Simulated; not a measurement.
Computed with an electronic-structure code, DFT PBE, scalar-relativistic, plane waves, PAW. Plane waves to 420 eV, a 10×10×8 mesh through Γ for the 3-atom cell and 0.10 eV Gaussian smearing; no spin polarisation.

The zero of energy is the elements' standard structures at the same level (O₂ as a molecule); no fitted shifts are applied. The references include crystalline Hg.

Task: Propose a candidate for a monoclinic metal made of Hg and O, with a formation energy near −0.16 eV/atom and a density near 10.3 g/cm³, in a cell of 3 atoms.

Result: Hg2O, space group C2 (No. 5). Hg has 1 O at 2.14 Å, 1 O at 2.58 Å and 1 Hg at 2.63 Å; around O lie 2 Hg at 2.14 Å and 2 Hg at 2.58 Å.

```
CELL_PARAMETERS angstrom
2.60591 -2.54501 0.00000
2.60591 2.54501 0.00000
-1.10227 0.00000 5.08434
ATOMIC_POSITIONS crystal
Hg 0.08691 0.28372 0.71495
Hg 0.71628 0.91309 0.28505
O 0.56663 0.43337 0.00000
```

The volume per atom is 22.5 Å³ and the density is 10.3 g/cm³. The formation energy is −0.16 eV/atom. The gap on the 10×10×8 mesh of the 3-atom cell is 0 eV (a metal).

It was reached by relaxing an invented guess, and it needn't be the stable form of this composition. Other answers may fit too; this one was computed.

No dispersion correction is applied, so the spacing and binding between layers, chains or molecules are poorly described. These runs have no spin–orbit coupling, which can matter for Hg. A later test with randomly moved atoms came back to the same energy, though modes that don't fit the test's cell weren't probed.

Time and hardware: 3 of the runs behind this (inputs of 3 atoms; 1 unconverged or failed) lasted 66 s to 15 min of wall time each, on one thread of Arm Neoverse V1. Launch command: `dft run input.yaml --threads 1 --pin off --max-ram 2560MiB --backend cpu --events-out ev --progress --plain --runs-dir out`. The hosts were shared, so the times are rough. The program was a development build.
